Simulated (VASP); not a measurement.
Wanted: the native input for a VASP 6.6.1 run.

```yaml
Task: relaxation of the atoms
Functional: PBE
Potentials_or_basis: VASP PAW PBE potentials, release 64 (Fe, Al)
Cutoff: 520 eV
k_mesh: 13 × 10 × 1
Occupations: methfessel-paxton, width 0.1 eV
Spin: no spin polarisation
Dipole_correction: yes
Further_INCAR_settings: ALGO = Normal; EDIFF = 1e-06; IBRION = 2; EDIFFG = -0.01; NSW = 90
```

The structure of AlFe lies in POSCAR:

```
AlFe
1.0
    2.8682400000      0.0000000000      0.0000000000
    0.0000000000      4.0563038900      0.0000000000
    0.0000000000      0.0000000000     16.0281688600
Fe Al
2 2
Direct
    0.0000000000      0.0000000000      0.4367311100
    0.0000000000      0.5000000000      0.5632688900
    0.5000000000      0.5000000000      0.4367311100
    0.5000000000      0.0000000000      0.5632688900
```

The cell was built by a generator and needn't be a form met in nature.

These files were run (other wordings do the same):

INCAR

```
ALGO = Normal
DIPOL = 0.5 0.5 0.500
EDIFF = 1E-6
EDIFFG = -0.01
ENCUT = 520
GGA = PE
IBRION = 2
IDIPOL = 3
ISIF = 2
ISMEAR = 1
KPAR = 2
LASPH = True
LCHARG = False
LDIPOL = True
LREAL = False
LWAVE = False
NELM = 120
NSW = 90
PREC = Accurate
SIGMA = 0.1
```

KPOINTS

```
k-points
0
Gamma
  13 10 1
```

Potentials or basis: VASP PAW PBE potentials, release 64 (Fe, Al).

Run with:

```bash
$ cat potpaw_PBE.64/Fe/POTCAR potpaw_PBE.64/Al/POTCAR > POTCAR
$ mpirun -np 2 vasp_std > vasp.out
```

Results of the run:

```
Energy gained by relaxing    : 75.5 meV/atom
Ionic steps                  : 16
Largest force after relaxing : 0.007 eV/Å
Band gap on the k mesh       : none (metal or under the smearing width)
```

Wall time 16 min on 2 MPI ranks on Intel(R) Xeon(R) Platinum 8375C CPU @ 2.90GHz (Ice Lake), on a shared host, peak memory 0.36 GiB a rank.
